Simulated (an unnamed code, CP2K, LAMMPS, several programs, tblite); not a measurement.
Energy against volume for an ordered 4-atom cell of Zn2SeS on the rocksalt lattice (R-3m), at fixed shape and fractional coordinates, computed by several methods (PBE and r2SCAN, where shown, with plane waves in the unnamed code); the cell shown is that of r2SCAN. With free coordinates or axes held, a curve is too stiff, and on another method's shape its minimum isn't the method's own volume. The symmetry is R-3m (No. 166, trigonal); conventional cell a = 3.666 Å, c = 18.022 Å, 17.48 Å³ an atom. S is surrounded by 6 Zn at 2.56 Å; Se is surrounded by 6 Zn at 2.63 Å; Zn is surrounded by 3 S at 2.56 Å and 3 Se at 2.63 Å. No spin polarisation. The prototype was imposed, so other structures may be more stable. Energies count from each curve's lowest point; fits are third-order Birch-Murnaghan.

```cif
data_structure
_symmetry_space_group_name_H-M 'R-3m:H'
_symmetry_Int_Tables_number 166
_cell_length_a 3.6665
_cell_length_b 3.6665
_cell_length_c 18.0221
_cell_angle_alpha 90.000
_cell_angle_beta 90.000
_cell_angle_gamma 120.000
_cell_volume 209.81
loop_
_atom_site_label
_atom_site_type_symbol
_atom_site_symmetry_multiplicity
_atom_site_Wyckoff_symbol
_atom_site_fract_x
_atom_site_fract_y
_atom_site_fract_z
_atom_site_occupancy
S1 S 3 a 0.00000 0.00000 0.00000 1
Se1 Se 3 b 0.66667 0.33333 0.83333 1
Zn1 Zn 6 c 0.33333 0.66667 0.92031 1
```

Problem. PBE/SZV (CP2K), on the shape of the cell shown, gives
```csv
V (Å³/atom),E (meV/atom)
15.386,180.36
16.435,65.16
17.485,10.57
18.534,0.00
19.583,21.46
```
What equilibrium volume and bulk modulus follow?

Solution. V₀ = 18.31 Å³ an atom and B₀ = 91 GPa.

GFN1-xTB (tblite), on the shape of the cell shown, as a cluster of 108 atoms at the zone centre:
```csv
V (Å³/atom),E (meV/atom)
15.386,283.06
16.435,144.95
17.485,59.97
18.534,14.88
19.583,0.00
```
The lowest point is an end point, so the minimum isn't bracketed.

Problem. CdTeZnSeHgS0.sw (LAMMPS), on the shape of its own relaxed cell, gives
```csv
V (Å³/atom),E (meV/atom)
18.192,71.55
18.772,16.41
19.353,0.00
19.933,13.86
20.514,50.96
```
What equilibrium volume and bulk modulus follow?

Solution. V₀ = 19.35 Å³ an atom and B₀ = 277 GPa.

Problem. PBE, on the shape of its own relaxed cell, gives
```csv
V (Å³/atom),E (meV/atom)
16.880,17.92
17.419,4.32
17.957,0.00
18.496,3.54
19.035,13.73
```
What equilibrium volume and bulk modulus follow?

Solution. V₀ = 17.97 Å³ an atom and B₀ = 77 GPa.

Problem. r2SCAN, on the shape of its own relaxed cell, gives
```
V (Å³/atom)  E (meV/atom)
     16.435         19.74
     16.960          4.72
     17.485          0.00
     18.009          4.03
     18.534         15.48
```
What equilibrium volume and bulk modulus follow?

Solution. V₀ = 17.49 Å³ an atom and B₀ = 89 GPa.

Wall-clock times: PBE single point in the unnamed code (5 runs, 4 atoms), 1.6 to 2 s each on 2 threads; r2SCAN single point in the unnamed code (5 runs, 4 atoms), 4 to 5.3 s each on 2 threads. They ran on Intel Xeon Platinum 8488C (Sapphire Rapids). The hosts were shared, so the times are rough. The unnamed code was a development build.
